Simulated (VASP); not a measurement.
Crystal: YHg.

```
Y Hg
1.0
     0.00000    2.97255    2.97255
     2.97255    0.00000    2.97255
     2.97255    2.97255    0.00000
Y Hg
1 1
Direct
  0.50000 0.50000 0.50000
  0.00000 0.00000 0.00000
```

The cell was built by a generator and needn't be a form met in nature.

* Program: VASP 6.6.1
* Task: relaxation of cell and atoms
* Functional: PBE
* Potentials or basis: VASP PAW PBE potentials, release 64 (Y_sv, Hg)
* Cutoff: 600 eV
* k mesh: 8 × 8 × 8
* Occupations: methfessel-paxton, width 0.1 eV
* Spin: no spin polarisation

At the start: pressure 7.0 GPa; volume 26.27 Å³/atom.

**Question.** How do energy, volume and symmetry change on relaxing?

**Answer.** Over 3 steps the energy falls by 56.9 meV/atom and the volume is 29.11 Å³/atom (+10.8 %); space group Fm-3m (No. 225, to 0.05 Å).

Step by step:
| step | energy change (eV) | largest force (eV/Å) | pressure (GPa) | volume (Å³) |
| --- | --- | --- | --- | --- |
| 1 | 0.0000 | 0.0000 | 7.02 | 52.53 |
| 2 | -0.0807 | 0.0000 | -2.81 | 61.78 |
| 3 | -0.1138 | 0.0000 | -0.01 | 58.22 |

Final structure:
```
Y Hg
1.0
     0.00000    3.07625    3.07625
     3.07625    0.00000    3.07625
     3.07625    3.07625    0.00000
Y Hg
1 1
Direct
  0.50000 0.50000 0.50000
  0.00000 0.00000 0.00000
```

Run time: the PBE cell relaxation behind this (2 atoms in its input) took 62 s (wall time) on one MPI rank of AMD EPYC 9R45 (Zen 5). Command: `mpirun -np 1 vasp_std > vasp.out`. The host was shared with other jobs.
